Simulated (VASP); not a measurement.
# C₂H₃Cl₂F: constrained RPA: how the levels kept from screening move one pair's Coulomb integrals

C₂H₃Cl₂F, molecule in box, 8 atoms in the cell. PBE, constrained RPA for the effective Coulomb interaction; PAW potentials C_GW, F_GW, Cl_GW, H_GW (PBE set).

Room added around the molecule (Å): 8; Target states: HOMO and LUMO; Empty bands asked for: 427; Cutoff of the response function (eV): 80.

## Input

INCAR.step1:
```
SYSTEM = H3C2Cl2F
ALGO = Normal
EDIFF = 1E-7
ENCUT = 490
GGA = PE
ISMEAR = -1
LASPH = .True.
LCHARG = .False.
LWAVE = .True.
NELM = 150
PREC = Accurate
SIGMA = 0.02
```

INCAR.step2, as INCAR.step1 but for:
```
- NELM = 150
+ LOPTICS = .True.
+ NBANDS = 443
+ NELM = 40
+ NELMIN = 12
```

INCAR.step3:
```
SYSTEM = H3C2Cl2F
ALGO = CRPA
ENCUT = 490
ENCUTGW = 80
GGA = PE
ISMEAR = -1
LASPH = .True.
LCHARG = .False.
LOCALIZED_BASIS = BLOCH
LWAVE = .False.
NBANDS = 444
NTARGET_STATES = 16 17
PREC = Accurate
PRECFOCK = Fast
SIGMA = 0.02
```

INCAR.step4, as INCAR.step3 but for:
```
+ NCRPA_BANDS = 16 17
```

INCAR.step5 to INCAR.step6 change the same tag again: NCRPA_BANDS = 15 16 17 18 19, 14 15 16 17 18 19.

KPOINTS:
```
k-points
0
Gamma
  1 1 1
```

POSCAR:
```
H3C2Cl2F
1.0
   10.7300000000      0.0000000000      0.0000000000
    0.0000000000     11.3900000000      0.0000000000
    0.0000000000      0.0000000000     11.6300000000
C F Cl H
2 1 2 3
Direct
    0.4725768900      0.4332748100      0.5763757500
    0.5036020500      0.5120456500      0.4768400600
    0.6270130500      0.5341615400      0.4745958700
    0.4633597300      0.4449692700      0.3440283800
    0.4252702700      0.6489113300      0.4887317300
    0.5002469700      0.4766549600      0.6559716200
    0.5236859300      0.3510886700      0.5668830600
    0.3729869500      0.4154170300      0.5782072200
```

Commands (each step's output is kept before the next begins):
```
cat potpaw_PBE.64/C_GW/POTCAR potpaw_PBE.64/F_GW/POTCAR potpaw_PBE.64/Cl_GW/POTCAR potpaw_PBE.64/H_GW/POTCAR > POTCAR
cp INCAR.step1 INCAR
mpirun -np 4 vasp_std > vasp.out
cp INCAR.step2 INCAR
mpirun -np 4 vasp_std > vasp.out
cp INCAR.step3 INCAR
mpirun -np 4 vasp_std > vasp.out
rm WFULL*.tmp
cp INCAR.step4 INCAR
mpirun -np 4 vasp_std > vasp.out
rm WFULL*.tmp
cp INCAR.step5 INCAR
mpirun -np 4 vasp_std > vasp.out
rm WFULL*.tmp
cp INCAR.step6 INCAR
mpirun -np 4 vasp_std > vasp.out
```

## Result

- Smallest screened Coulomb mean in the table (eV): 6.82
- Largest (eV): 6.83

The same integrals with different levels kept from screening:

| Transitions left out of the screening | Number of target states | Screened Coulomb mean (eV) | Screened exchange between states (eV) | Bare exchange between states (eV) |
|---|---|---|---|---|
| nothing | 2 | 6.82 | 0.26 | 0.44 |
| HOMO and LUMO (bands 16 to 17) | 2 | 6.82 | 0.29 | 0.44 |
| HOMO-1 to LUMO+2 (bands 15 to 19) | 2 | 6.82 | 0.29 | 0.44 |
| HOMO-2 to LUMO+2 (bands 14 to 19) | 2 | 6.83 | 0.29 | 0.44 |

Target levels:

| Band | Energy (eV) | Occupation |
|---|---|---|
| 16 | -7.03 | 1.00 |
| 17 | -1.12 | 0.00 |

VASP 6.6.1 took 229 s on 4 cores (Intel Xeon 6975P-C (Granite Rapids)), a shared host.
